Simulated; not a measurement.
# Forms of GaP2: one energy to predict

These are results of an electronic-structure code, DFT PBE, scalar-relativistic, plane waves, PAW, not measurements. All cells share a 420 eV cutoff and Γ-centred k meshes spaced at most about 0.3 Å⁻¹ (about 0.25 or finer for metals, 2π included). No spin polarisation.

Temperature and zero-point effects are left out. Rows are sorted by volume; energies count from the lowest form computed. Coordination counts P atoms around Ga (those within 1.25 times the shortest such distance or 1.15 times the sum of covalent radii, 1.27 where that leaves under three; a plus sign parts nearer from farther groups; the shortest distance is added where it exceeds 1.18 times the sum of covalent radii). The table shows 7 of 17 forms computed.

```csv
row,form,source,atoms,coordination,V (Å³/atom),gap on mesh (eV),ΔE (meV/atom)
1,P6_3/mmc,invented,6,Ga 6,16.8,0,124
2,"pyrite type, Pa-3",invented,12,Ga 6,18.2,0,?
3,F-43m,invented,3,Ga 4+6,18.2,0,491
4,"marcasite type, Pnnm",invented,6,Ga 6,18.4,0,0
5,P4/mbm,invented,6,Ga 4,18.5,0,140
6,P4/mmm,invented,3,Ga 8 from 2.8 Å,18.7,0,323
7,P4/mmm,invented,3,Ga 4,20.7,0,562
```

The cell of row 2:

```cif
data_structure
_symmetry_space_group_name_H-M 'Pa-3'
_symmetry_Int_Tables_number 205
_cell_length_a 6.0231
_cell_length_b 6.0231
_cell_length_c 6.0231
_cell_angle_alpha 90.000
_cell_angle_beta 90.000
_cell_angle_gamma 90.000
_cell_volume 218.50
loop_
_atom_site_label
_atom_site_type_symbol
_atom_site_symmetry_multiplicity
_atom_site_Wyckoff_symbol
_atom_site_fract_x
_atom_site_fract_y
_atom_site_fract_z
_atom_site_occupancy
Ga1 Ga 4 a 0.00000 0.00000 0.00000 1
P1 P 8 c 0.10120 0.60120 0.89880 1
```

Task: Estimate the missing energy, and say where the row ranks.

Result: 11 meV/atom, which puts it above row 4 and below row 1. Counting P atoms around Ga, row 2 and the lowest form (row 4) both have Ga 6. Row 2 and the lowest form (row 4) both hold P–P pairs.

An observed structure of this formula, if there is one, may be missing.

For metals, differences of a few meV/atom aren't resolved. In P4/mmm at 18.7 Å³/atom, F-43m, P4/mmm at 20.7 Å³/atom an odd number of electrons in the primitive cell allows no gap without spin; a larger cell or a magnetic state could open one. Cells relaxed within their symmetry can be saddle points. Some types were kept out of the candidates beforehand, so the set may lack a known form.

The pyrite form lies only 11 meV/atom above marcasite, as expected for two structures that share sixfold-coordinated Ga and P–P pairs and differ mainly in how the octahedra and dumbbells are packed. Coordination alone doesn't set the order: the P6_3/mmc form also has six P neighbours around Ga, yet lies at 124 meV/atom.

Electron counting accounts for the metallic character. With Ga taken as trivalent, each P₂ unit is formally P₂³⁻, one electron short of the singly bonded P₂⁴⁻, so its π* levels are only partly filled. The P–P distance in the pyrite cell, somewhat shorter than a normal single bond, fits this picture. The missing antibonding electron probably strengthens the dumbbell while leaving states at the Fermi level.

Pyrite is slightly denser than marcasite, so compression should favour it over that form. The ranking doesn't show that GaP2 can be made, since neither form is compared with a mixture of GaP and phosphorus, the natural decomposition products.
